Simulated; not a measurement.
## Relaxing copper (dhcp)

Theory: DFT, r2SCAN, plane waves (500 eV) with PAW, scalar-relativistic. (PAW data from PBE, frozen cores regenerated.)

k-point mesh 14×14×4, Fermi-Dirac smearing 0.1 eV, no spin polarisation. Cell and atoms relax.

Starting structure:

```xyz
4
Lattice="2.5562 0.0000 0.0000 -1.2781 2.2137 0.0000 0.0000 0.0000 8.3484" Properties=species:S:1:pos:R:3 pbc="T T T"
Cu    0.0000    0.0000    0.0000
Cu    0.0000    0.0000    4.1742
Cu    0.0000    1.4758    2.0871
Cu    1.2781    0.7379    6.2613
```

Q: The pressure at the start is -4.6 GPa. By how much does the volume change?

A: From 11.81 to 11.45 Å³ per atom, -3.0 %. The final cell has a = 2.530 Å, c = 8.262 Å (c/a = 3.265).

Q: How much energy does the relaxation gain?

A: 5.4 meV per atom.

The r2SCAN relaxation behind this (4 atoms in its input) took 2.5 min on one thread of Intel Xeon Platinum 8259CL (Skylake/Cascade Lake). The host was shared with other jobs. The program was a development build.
